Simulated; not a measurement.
## Polymorphs of CsH6

Computed with DFT PBE, scalar-relativistic, plane waves, PAW. All cells share a 420 eV cutoff and Γ-centred k meshes spaced at most about 0.3 Å⁻¹ (about 0.25 or finer for metals, 2π included). No spin polarisation.

Energies over the elements count from the elements' standard structures at the same level (H₂ as a molecule), with no fitted energy shifts.

All energies are static (0 K, no zero-point motion). Only the structures computed here compete, so a lower one can exist. The k mesh leaves some 4 meV/atom of noise in the energy of each metallic cell. No dispersion correction is applied, so the spacing and binding between layers, chains or molecules are poorly described (P-62m, Im-3m), and this can change margins and order among such cells. With hydrogen, zero-point motion can shift formation energies by some tens of meV/atom.

Invented guesses were relaxed alike, and ends that match in structure were merged. ΔE counts from the first row. Coordination counts H atoms around Cs (those within 1.25 times the shortest such distance or 1.15 times the sum of covalent radii, 1.27 where that leaves under three; a plus sign parts nearer from farther groups; the shortest distance is added where it exceeds 1.18 times the sum of covalent radii). The ends were matched against large subsets of the Crystallography Open Database and the Materials Project, so a missing match doesn't prove that a structure is unreported.

| # | reached from | type and space group | atoms | Å³/atom | coordination | ΔE (meV/atom) | gap on mesh (eV) | in databases | checks |
| --- | --- | --- | --- | --- | --- | --- | --- | --- | --- |
| 1 | MoCl6 type (P-31m), changed on relaxing | P6/mmm (No. 191) | 7 | 25.7 | Cs 12+12 from 4.1 Å | 0 | 0.00 | no match | imaginary modes on a 2×2×1 q mesh (to 79i cm⁻¹) |
| 2 | random cell | P-62m (No. 189) | 7 | 34.8 | Cs 12+12 from 5.0 Å | 4 | 0.00 | no match | - |
| 3 | ReF6 type (I4/mmm), changed on relaxing | Im-3m (No. 229) | 7 | 43.7 | Cs 6+6 | 73 | 0.00 | no match | - |
| 4 | random cell | Fm-3m (No. 225) | 7 | 15.9 | Cs 6 | 928 | 0.00 | no match | - |

The first two are tied within the noise. The first: Space group P6/mmm (No. 191), hexagonal, a = 5.589 Å, c = 6.640 Å. Around Cs lie 12 H at 4.06 Å and 12 H at 4.64 Å; around H lie 1 H at 0.76 Å, 4 H at 2.79 Å, 4 H at 2.90 Å, 2 Cs at 4.06 Å and 2 Cs at 4.64 Å. Its energy over the elements is +0.02 eV/atom. The formation energy is too near zero to say whether this cell lies below the elements. An observed structure of this formula, if there is one, may be missing.

```yaml
crystal:
  lattice:
    - [5.58899, 0.00000, 0.00000]
    - [-2.79449, 4.84020, 0.00000]
    - [0.00000, 0.00000, 6.64011]
  atoms:
    - { symbol: Cs, position: [0.00000, 0.00000, 0.50000] }
    - { symbol: H, position: [0.50000, 0.50000, 0.05726] }
    - { symbol: H, position: [0.00000, 0.50000, 0.05726] }
    - { symbol: H, position: [0.50000, 0.00000, 0.05726] }
    - { symbol: H, position: [0.00000, 0.50000, 0.94274] }
    - { symbol: H, position: [0.50000, 0.00000, 0.94274] }
    - { symbol: H, position: [0.50000, 0.50000, 0.94274] }
```

The second: Space group P-62m (No. 189), hexagonal, a = 5.534 Å, c = 9.178 Å. Cs has 12 H at 4.95 Å and 6 Cs at 5.53 Å; around H lie 1 H at 0.75 Å, 2 H at 2.67 Å, 1 H at 2.79 Å, 2 H at 3.04 Å, 2 H at 3.23 Å, 2 H at 3.41 Å, 1 H at 3.54 Å, 2 H at 3.78 Å, 2 H at 4.90 Å and 2 Cs at 4.95 Å. Counting H atoms around Cs, the first has Cs 12+12 from 4.1 Å and the second has Cs 12+12 from 5.0 Å. The first and the second both hold H–H pairs as short as in free H₂ molecules. Shaken at random and relaxed again, row 1 came back. Cells without such a test can be saddle points.

```
Cs H
1.0
     5.53361    0.00000    0.00000
    -2.76681    4.79225    0.00000
     0.00000    0.00000    9.17848
Cs H
1 6
Direct
  0.00000 0.00000 0.00000
  0.29138 0.92167 0.50000
  0.07833 0.36971 0.50000
  0.63029 0.70862 0.50000
  0.92167 0.29138 0.50000
  0.36971 0.07833 0.50000
  0.70862 0.63029 0.50000
```
